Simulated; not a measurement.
The elements of this relaxed trial crystal are hidden behind letters.

```
lattice vectors (Å)
  -2.0873    2.0873    8.9155
   2.0873   -2.0873    8.9155
   2.0873    2.0873   -8.9155
fractional positions
X 0.8334 0.8334 0.0000
X 0.1666 0.1666 0.0000
Z 0.5000 0.5000 0.0000
Q 0.0000 0.0000 0.0000
Q 0.6645 0.6645 0.0000
Q 0.3355 0.3355 0.0000
```

Theory: DFT PBE, scalar-relativistic, plane waves, PAW. The final run on the 6-atom cell used 420 eV, a Γ-centred 12×12×12 mesh, 0.10 eV smearing and no spin polarisation.

* Space group: I4/mmm (No. 139)
* Conventional cell: a = 4.175 Å, c = 17.831 Å
* Volume per atom: 25.90 Å³
* Density: 5.31 g/cm³
* Energy over the elements: −0.58 eV/atom
* Gap on the 12×12×12 mesh of the 6-atom cell: 0 eV (a metal)

Energies are uncorrected and count from the elements' standard states at the same level.

Problem. X is an s-block element of period 3, Z is a d-block element of period 4 and Q is a p-block element of period 5. Which elements are they?

Solution. X = Mg, Z = Zn, Q = Te, so the formula is Mg2ZnTe3. Density times volume gives a mean mass of 5.31 × 25.90/1.6605 = 82.8 u per atom, and this set has 82.8 u. Mg has 6 Te at 2.95–3.01 Å; Zn has 6 Te at 2.93–2.95 Å; Te on a site of symmetry 4/mmm is surrounded by 4 Zn at 2.95 Å and 2 Mg at 2.97 Å; 1 more site not described. Other sets within the hints have nearly the same mass, so mass alone doesn't settle it; this one was computed.

Spin–orbit coupling, which can matter for Te, is left out. Symmetry constrained the relaxation, so the result can be a saddle point. Another cell of Mg2ZnTe3 relaxed alike, in P-6m2, lies 17 meV/atom lower, so this cell isn't the stable form at this level.

Wall time of the runs, where recorded: PBE single point (6 atoms), 37 s; PBE cell relaxation (2 runs, 6 to 12 atoms), 15 to 16 min each. They ran on one thread of Intel Xeon at 2.5 GHz (Skylake/Cascade Lake). Launch command: `dft run input.yaml --threads 1 --pin off --max-ram 2560MiB --backend cpu --events-out ev --progress --plain --runs-dir out`. The times give a sense of scale, and aren't a controlled comparison. The hosts were shared, so the times are rough. The program was a development build.
